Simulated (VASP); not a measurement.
## A VASP 6.6.1 single-point calculation on CdTe

INCAR

```
LCHARG = .FALSE.
SIGMA = 0.1
GGA = PE
MAGMOM = -3 3
LASPH = .TRUE.
PREC = Accurate
LWAVE = .FALSE.
NBANDS = 13
ENCUT = 520
NELM = 62
LREAL = .FALSE.
ISIF = 2
ISMEAR = 1
NSW = 0
ISPIN = 2
IBRION = -1
EDIFF = 1E-7
```

KPOINTS

```
KPOINTS created by Atomic Simulation Environment
0
Gamma
6 6 6
0 0 0
```

POSCAR

```
Cd Te
 1.0000000000000000
     0.1588537305000000    3.3076106420000002    3.3076106420000002
     3.3076106420000002    0.1588537305000000    3.3076106420000002
     3.3076106420000002    3.3076106420000002    0.1588537305000000
 Cd  Te
   1   1
Cartesian
  0.0337938445438481  0.0337938445438481  0.0337938445438481
  1.6597249090811528  1.6597249090811528  1.6597249090811528
```

The recommended PBE PAW datasets give the neutral cell 18 valence electrons.

Command

```
mpirun -np 1 vasp_std
```

OSZICAR

```
N       E                     dE             d eps       ncg     rms          rms(c)
DAV:   1     0.106559689351E+03    0.10656E+03   -0.84823E+03  1664   0.121E+03
DAV:   2     0.134186555341E+01   -0.10522E+03   -0.10108E+03  1904   0.279E+02
DAV:   3    -0.278019392115E+01   -0.41221E+01   -0.41139E+01  2049   0.581E+01
DAV:   4    -0.281931894094E+01   -0.39125E-01   -0.39120E-01  2302   0.506E+00
DAV:   5    -0.281945338132E+01   -0.13444E-03   -0.13444E-03  2045   0.260E-01    0.161E+01
DAV:   6    -0.457525239245E+01   -0.17558E+01   -0.15847E+00  1704   0.159E+01    0.740E+00
DAV:   7    -0.472846904135E+01   -0.15322E+00   -0.47379E-01  1899   0.706E+00    0.383E+00
DAV:   8    -0.472418005880E+01    0.42890E-02   -0.22159E-02  1884   0.117E+00    0.193E+00
DAV:   9    -0.472411582443E+01    0.64234E-04   -0.72345E-03  1904   0.795E-01    0.477E-01
DAV:  10    -0.472478154270E+01   -0.66572E-03   -0.18883E-03  1704   0.369E-01    0.175E-01
DAV:  11    -0.472489404155E+01   -0.11250E-03   -0.13756E-04  1874   0.894E-02    0.791E-02
DAV:  12    -0.472495594850E+01   -0.61907E-04   -0.56769E-05  1750   0.539E-02    0.245E-02
DAV:  13    -0.472497293682E+01   -0.16988E-04   -0.13604E-05  1904   0.277E-02    0.130E-02
DAV:  14    -0.472497944550E+01   -0.65087E-05   -0.59284E-06  1729   0.170E-02    0.567E-03
DAV:  15    -0.472498121783E+01   -0.17723E-05   -0.17677E-06  1869   0.793E-03    0.226E-03
DAV:  16    -0.472498144762E+01   -0.22979E-06   -0.25231E-07  1820   0.351E-03    0.123E-03
DAV:  17    -0.472498148879E+01   -0.41165E-07   -0.92579E-08  1609   0.199E-03
   1 F= -.47249815E+01 E0= -.47250000E+01  d E =0.554598E-04  mag=    -0.0000
```

It converged. Results: pressure 3.2 GPa; magnetic moment of the cell 0.00 μB.

On sound settings PBE gives a gap of 0.59 eV on its mesh and a pressure of 3.2 GPa for the intended cell.

The run took about 81 s on one core of a shared host (Intel Xeon Platinum 8488C) and held 0.26 GiB at most.
